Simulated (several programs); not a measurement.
**What each method gives for CdBr2 (CdCl2 type)**

CdBr2 (CdCl2 type), relaxed with r2SCAN+rVV10 in the unnamed code, was computed with several methods. It is trigonal, R-3m (No. 166); conventional cell a = 3.982 Å, c = 18.851 Å, 28.76 Å³ an atom. Cd has 6 Br at 2.78 Å; Br has 3 Cd at 2.78 Å. The values are computed, spin-unpolarised, and not measurements.

```cif
data_structure
_symmetry_space_group_name_H-M 'R-3m:H'
_symmetry_Int_Tables_number 166
_cell_length_a 3.9815
_cell_length_b 3.9815
_cell_length_c 18.8511
_cell_angle_alpha 90.000
_cell_angle_beta 90.000
_cell_angle_gamma 120.000
_cell_volume 258.80
loop_
_atom_site_label
_atom_site_type_symbol
_atom_site_symmetry_multiplicity
_atom_site_Wyckoff_symbol
_atom_site_fract_x
_atom_site_fract_y
_atom_site_fract_z
_atom_site_occupancy
Cd1 Cd 3 a 0.00000 0.00000 0.00000 1
Br1 Br 6 c 0.33333 0.66667 0.91694 1
```

Gaps and times are for a single point on this cell; volume and bulk modulus come from each method's own relaxation or energy curve at fixed shape, which is too stiff where a cell has free coordinates or axes. Times are rough, from shared hosts (Arm Neoverse V2; Intel Xeon Processor @ 2.50GHz), and each method has its own mesh and cell size. A double dagger marks a value from a curve with shape and coordinates held. PM6 (MOPAC), PM7 (MOPAC), GFN1-xTB (tblite), GFN2-xTB (tblite) treat a cluster of cells at its zone centre, which samples few k points: where these miss a band edge, the gap comes out too large for that reason alone. Gaps from k meshes are read at a limited set of points (mesh, symmetry points, PBE's band edges), so each method's own least gap may be somewhat smaller. xTB and the PM methods were fitted mostly to molecules, and can miss a solid's gap by electronvolts. Minimal bases can be far off for gaps. Times of the plane-wave ladder aren't listed, since it ran on unlike processors and cards. Curves at held shape can't give the bulk modulus of a layered or molecular crystal, so none is listed. GLLB-SC's gap includes the derivative discontinuity. G0W0 is at finite bands, cutoff and mesh. d marks a direct gap, i an indirect one (no mark: not told apart), a dash a value that wasn't computed or didn't pass its checks.

```json
{"method": "light PBE (260 eV and a coarse mesh)", "kind": "light plane-wave", "gap (eV)": "2.84 i", "own volume (Å³/atom)": "–", "bulk modulus (GPa)": "–", "atoms computed": "3", "processor time": "1.2 s"}
{"method": "GFN1-xTB (tblite)", "kind": "tight binding", "gap (eV)": "3.47", "own volume (Å³/atom)": "28.75‡", "bulk modulus (GPa)": "–", "atoms computed": "cluster", "processor time": "–"}
{"method": "GFN2-xTB (tblite)", "kind": "tight binding", "gap (eV)": "4.99", "own volume (Å³/atom)": "31.21‡", "bulk modulus (GPa)": "–", "atoms computed": "cluster", "processor time": "–"}
{"method": "PBE", "kind": "semilocal", "gap (eV)": "2.81 i", "own volume (Å³/atom)": "–", "bulk modulus (GPa)": "–", "atoms computed": "3", "processor time": "–"}
{"method": "PM6 (MOPAC)", "kind": "semi-empirical", "gap (eV)": "2.91", "own volume (Å³/atom)": "–", "bulk modulus (GPa)": "–", "atoms computed": "cluster", "processor time": "–"}
{"method": "PBE/SZV (CP2K)", "kind": "small basis", "gap (eV)": "2.88 i", "own volume (Å³/atom)": "–", "bulk modulus (GPa)": "–", "atoms computed": "3", "processor time": "–"}
{"method": "PBE/single zeta (GPAW)", "kind": "small basis", "gap (eV)": "2.82 i", "own volume (Å³/atom)": "–", "bulk modulus (GPa)": "–", "atoms computed": "3", "processor time": "–"}
{"method": "PM7 (MOPAC)", "kind": "semi-empirical", "gap (eV)": "7.73", "own volume (Å³/atom)": "29.38‡", "bulk modulus (GPa)": "–", "atoms computed": "cluster", "processor time": "–"}
{"method": "r2SCAN", "kind": "semilocal", "gap (eV)": "3.44 i", "own volume (Å³/atom)": "–", "bulk modulus (GPa)": "–", "atoms computed": "3", "processor time": "–"}
{"method": "PBE/DZVP (CP2K)", "kind": "small basis", "gap (eV)": "2.82 i", "own volume (Å³/atom)": "30.87‡", "bulk modulus (GPa)": "–", "atoms computed": "3", "processor time": "–"}
{"method": "GLLB-SC (GPAW)", "kind": "model potential", "gap (eV)": "4.78", "own volume (Å³/atom)": "–", "bulk modulus (GPa)": "–", "atoms computed": "3", "processor time": "–"}
{"method": "G0W0@PBE (140 eV screening cutoff)", "kind": "many-body", "gap (eV)": "4.38", "own volume (Å³/atom)": "–", "bulk modulus (GPa)": "–", "atoms computed": "3", "processor time": "–"}
{"method": "G0W0@r2SCAN (140 eV screening cutoff)", "kind": "many-body", "gap (eV)": "4.76", "own volume (Å³/atom)": "–", "bulk modulus (GPa)": "–", "atoms computed": "3", "processor time": "–"}
```

Against r2SCAN (3.44 eV) and with closed or daggered gaps left aside, the nearest gap at the points sampled is that of GFN1-xTB (tblite) (+0.03 eV) and the farthest that of PM7 (MOPAC) (+4.29 eV). r2SCAN is only a yardstick of convenience: semilocal gaps usually lie below measured ones, which GLLB-SC and hybrids aim to mend.

The runs are scalar-relativistic, without spin-orbit coupling.
